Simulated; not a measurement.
Energy ranking of InSbTe3 structures

Level of theory: DFT PBE, scalar-relativistic, plane waves, PAW. Settings: cutoff 420 eV, Γ-centred meshes spaced at most about 0.3 Å⁻¹, and about 0.25 Å⁻¹ or finer for metals (2π included), Gaussian smearing. No spin polarisation.

The zero of energy is the elements' standard structures at the same level; no fitted shifts are applied.

All energies are static (0 K, no zero-point motion). Larger cells and other orderings weren't all tried, so the list isn't exhaustive. No dispersion correction is applied, so the spacing and binding between layers, chains or molecules are poorly described (P3m1), and this can change margins and order among such cells. These runs have no spin–orbit coupling, which can matter for Sb and Te. The reference form of Te is held partly by dispersion forces, which this level lacks.

Invented guesses were relaxed alike, and ends that match in structure were merged. ΔE counts from the first row. Coordination counts Te atoms around In and Sb (those within 1.25 times the shortest such distance or 1.15 times the sum of covalent radii, 1.27 where that leaves under three; a plus sign parts nearer from farther groups; the shortest distance is added where it exceeds 1.18 times the sum of covalent radii). The ends were matched against large subsets of the Crystallography Open Database and the Materials Project, so a missing match doesn't prove that a structure is unreported.

```
#         reached from               type and space group  atoms  Å³/atom            coordination  ΔE (meV/atom)  gap on mesh (eV)  in databases
1  Mg3BiSb type (P3m1)                     P3m1 (No. 156)      5     34.1            In 3+3, Sb 6              0              0.00      no match
2          random cell                      Immm (No. 71)      5     35.1            In 2+4, Sb 6            213              0.00      no match
3   KMnF3 type (Pm-3m)  cubic perovskite, Pm-3m (No. 221)      5     39.3  In 12 from 4.1 Å, Sb 6            473              0.00      no match
4          random cell                   P6/mmm (No. 191)      5     40.5  In 6, Sb 12 from 4.3 Å            696              0.00      no match
5  ZrBRh3 type (Pm-3m)  cubic perovskite, Pm-3m (No. 221)      5     35.5  In 6, Sb 12 from 4.0 Å            731              0.00      no match
```

The lowest: Space group P3m1 (No. 156), trigonal, a = 4.325 Å, c = 10.533 Å. In is surrounded by 3 Te at 2.91 Å and 3 Te at 3.18 Å; Sb has 3 Te at 3.01 Å and 3 Te at 3.20 Å; around Te on its first site lie 3 In at 3.18 Å and 3 Sb at 3.20 Å; around Te on its second site lie 3 In at 2.91 Å; Te on its third site is surrounded by 3 Sb at 3.01 Å. Its energy over the elements is −0.19 eV/atom. Whether it is stable depends on the other phases of the system, which aren't compared here. An observed structure of this formula, if there is one, may be missing.

```yaml
crystal:
  lattice:
    - [4.32544, 0.00000, 0.00000]
    - [-2.16272, 3.74594, 0.00000]
    - [0.00000, 0.00000, 10.53344]
  atoms:
    - { symbol: In, position: [0.00000, 0.00000, 0.19114] }
    - { symbol: Sb, position: [0.66667, 0.33333, 0.81541] }
    - { symbol: Te, position: [0.33333, 0.66667, 0.00475] }
    - { symbol: Te, position: [0.66667, 0.33333, 0.33360] }
    - { symbol: Te, position: [0.00000, 0.00000, 0.65511] }
```

The second: Space group Immm (No. 71), orthorhombic, a = 5.850 Å, b = 6.128 Å, c = 9.793 Å. In is surrounded by 2 Te at 2.92 Å and 4 Te at 3.39 Å; around Sb lie 2 Te at 3.06 Å and 4 Te at 3.26 Å; Te on a site of symmetry mm2 has 1 Te at 2.89 Å, 2 Sb at 3.26 Å, 2 In at 3.39 Å and 1 Te at 3.45 Å; Te on a site of symmetry mmm has 2 In at 2.92 Å, 2 Sb at 3.06 Å and 2 Te at 3.45 Å. Counting Te atoms around In and Sb, the first has In 3+3, Sb 6 and the second has In 2+4, Sb 6. The second holds Te–Te pairs (shortest 2.89 Å); in the first the shortest Te–Te distance is 4.21 Å. Cells relaxed within their symmetry can be saddle points.

```xyz
5
Lattice="-2.9248 3.0641 4.8967 2.9248 -3.0641 4.8967 2.9248 3.0641 -4.8967" Properties=species:S:1:pos:R:3 pbc="T T T"
In    0.0000    0.0000    0.0000
Sb    0.0000    0.0000    4.8967
Te    0.0000    3.0641    1.4475
Te    2.9248    0.0000    3.4492
Te    2.9248    0.0000    0.0000
```

Some candidate types were left out of the draw beforehand, so a known form may be missing.
